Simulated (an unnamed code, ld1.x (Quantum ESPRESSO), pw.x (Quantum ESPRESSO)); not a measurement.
## Equation-of-state test of one PAW potential (niobium (Nb))

```json
{
  "Element": "niobium (Nb)",
  "Generator": "ld1.x (Quantum ESPRESSO) 7.5",
  "Type": "PAW",
  "Functional": "LDA (PW92)",
  "Relativity": "scalar-relativistic",
  "Frozen core": "[Ar] 3d10",
  "Valence charge": "13",
  "Reference configuration": "4s2 4p6 4d4 5s1 5p0",
  "Partial waves": "4s (bound): rcut 1.50, rcutus 1.85 bohr; 5s (bound): rcut 1.50, rcutus 1.85 bohr; 4p (bound): rcut 1.75, rcutus 1.90 bohr; 5p (bound, empty): rcut 1.75, rcutus 1.90 bohr; 4d (bound): rcut 1.70, rcutus 1.85 bohr; 4d channel at 0.15 Ry: rcut 1.70, rcutus 1.85 bohr",
  "Local potential": "all-electron potential smoothed inside 1.65 bohr (lloc = -1)",
  "Core correction": "none",
  "Augmentation charge": "PSQ, radius 1.55 bohr"
}
```

Crystal test: fcc Nb in pw.x 7.5, no spin, 14³ k-points, Fermi–Dirac smearing 0.01 Ry, cutoffs 55/440 Ry. The lattice is a test structure that the element need not adopt, and mesh and smearing are coarse.

pw.x input:

```
&control
  calculation='scf', prefix='x', pseudo_dir='./', outdir='./tmp', tstress=.true., disk_io='low'
/
&system
  ibrav=0, nat=1, ntyp=1, ecutwfc=55, ecutrho=440, nbnd=14,
  occupations='smearing', smearing='fd', degauss=0.01
/
&electrons
  conv_thr=1e-09, mixing_beta=0.4, electron_maxstep=70
/
ATOMIC_SPECIES
Nb 1.0 Nb.UPF
CELL_PARAMETERS angstrom
  0.00000000 2.06834613 2.06834613
  2.06834613 0.00000000 2.06834613
  2.06834613 2.06834613 0.00000000
ATOMIC_POSITIONS crystal
Nb 0.0000 0.0000 0.0000
K_POINTS automatic
14 14 14 0 0 0
```

```bash
pw.x < Nb.scf.in > Nb.scf.out
```

Problem. How does the run end?

Solution. Failed (cdiaghg: S matrix not positive definite). The atomic test gives a lowest overlap eigenvalue of -0.03 in the p channel. The ghost test of this file was not conclusive. Its overlap operator is not positive definite. Atomic configuration tests: test run stopped at test 1 of 9 (negative rho). The log shows:

```
Message from routine setup:
     using ibrav=0 with symmetry is DISCOURAGED, use correct ibrav instead
     lattice parameter (alat)  =       5.5276  a.u.
     unit-cell volume          =     119.4253 (a.u.)^3
     number of electrons       =        13.00
     number of Kohn-Sham states=           14
     kinetic-energy cutoff     =      55.0000  Ry
     charge density cutoff     =     440.0000  Ry
     scf convergence threshold =      1.0E-09
     Exchange-correlation= SLA  PW   NOGX NOGC
     number of k points=   104  Fermi-Dirac smearing, width (Ry)=  0.0100
     iteration #  1     ecut=    55.00 Ry     beta= 0.40
     negative rho (up, down):  1.328E+00 0.000E+00
     total energy              =    -325.94721633 Ry
     estimated scf accuracy    <      23.95880243 Ry
     iteration #  2     ecut=    55.00 Ry     beta= 0.40
     total energy              =    -306.02393241 Ry
     estimated scf accuracy    <  138152.89606897 Ry
     iteration #  3     ecut=    55.00 Ry     beta= 0.40
     total energy              =    -326.00562669 Ry
     estimated scf accuracy    <     137.43308939 Ry
     iteration #  4     ecut=    55.00 Ry     beta= 0.40
     total energy              =    -326.11111154 Ry
     estimated scf accuracy    <      16.53557452 Ry
     [... 4 iterations left out ...]
     iteration #  9     ecut=    55.00 Ry     beta= 0.40
     total energy              =    -362.90843425 Ry
     estimated scf accuracy    <  263765.33552488 Ry
     iteration # 10     ecut=    55.00 Ry     beta= 0.40
     total energy              =    -338.56719470 Ry
     estimated scf accuracy    <  266448.52342316 Ry
     iteration # 11     ecut=    55.00 Ry     beta= 0.40
     total energy              =    -325.62207067 Ry
     estimated scf accuracy    <  220069.24551544 Ry
     iteration # 12     ecut=    55.00 Ry     beta= 0.40
     Error in routine cdiaghg (55):
     S matrix not positive definite
```
